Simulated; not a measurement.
Trial structure of Li3P, not yet relaxed:

```cif
data_structure
_symmetry_space_group_name_H-M 'I4_1/amd:1'
_symmetry_Int_Tables_number 141
_cell_length_a 6.3295
_cell_length_b 6.3295
_cell_length_c 21.4181
_cell_angle_alpha 90.000
_cell_angle_beta 90.000
_cell_angle_gamma 90.000
_cell_volume 858.07
loop_
_atom_site_label
_atom_site_type_symbol
_atom_site_symmetry_multiplicity
_atom_site_Wyckoff_symbol
_atom_site_fract_x
_atom_site_fract_y
_atom_site_fract_z
_atom_site_occupancy
Li1 Li 16 g 0.21090 0.71090 0.25000 1
Li2 Li 8 c 0.25000 0.50000 0.37500 1
P1 P 8 e 0.50000 0.50000 0.29200 1
```

Computed with DFT PBE, scalar-relativistic, plane waves, PAW. Settings: cutoff 420 eV, Γ-centred mesh 4×4×4 on the computed 16-atom cell, Gaussian smearing of 0.10 eV; no spin polarisation.

Formation energies are uncorrected and refer to the elements' standard structures at the same level. The references include black phosphorus.

Q: Estimate its pressure, forces and energy as it stands.

A: The pressure is -0.2 GPa (the mean over three directions, positive in compression), the largest force is 1.17 eV/Å, and the energy is −0.35 eV/atom against the elements. The shortest distance is 2.38 Å.

Q: How much does it gain on relaxing, and where does it end?

A: Relaxing gains about 0.12 eV/atom in 10 ionic steps and ends at −0.474 eV/atom on the finer mesh. The symmetry stays I4_1/amd (No. 141). The volume per atom shrinks by 0.9 %, from 26.8 to 26.6 Å³. The shortest distance goes from 2.38 Å (Li–P) to 2.39 Å (Li–P). Conventional cell: a = 6.200 Å, c = 22.113 Å. Li on a site of symmetry 2 has 2 P at 2.39 Å; Li on a site of symmetry 2/m has 2 P at 2.39 Å; P is surrounded by 6 Li at 2.39 Å.

The last run used a 6×6×6 mesh for its 16-atom cell and Gaussian smearing of 0.02 eV. The reference form of P is held partly by dispersion forces, which this level lacks. The relaxation can't lower the symmetry of the start. A structure relaxed within its symmetry needn't be a true minimum.

Wall time of the runs with 16 atoms in the input, where recorded: PBE single point, 15 s; PBE cell relaxation (2 runs), 86 s to 3.3 min each. They ran on one thread of Arm Neoverse V2. Launch command: `dft run input.yaml --threads 1 --pin off --max-ram 2560MiB --backend cpu --events-out ev --progress --plain --runs-dir out`. The times give a sense of scale, and aren't a controlled comparison. The hosts were shared, and the program was a development build.
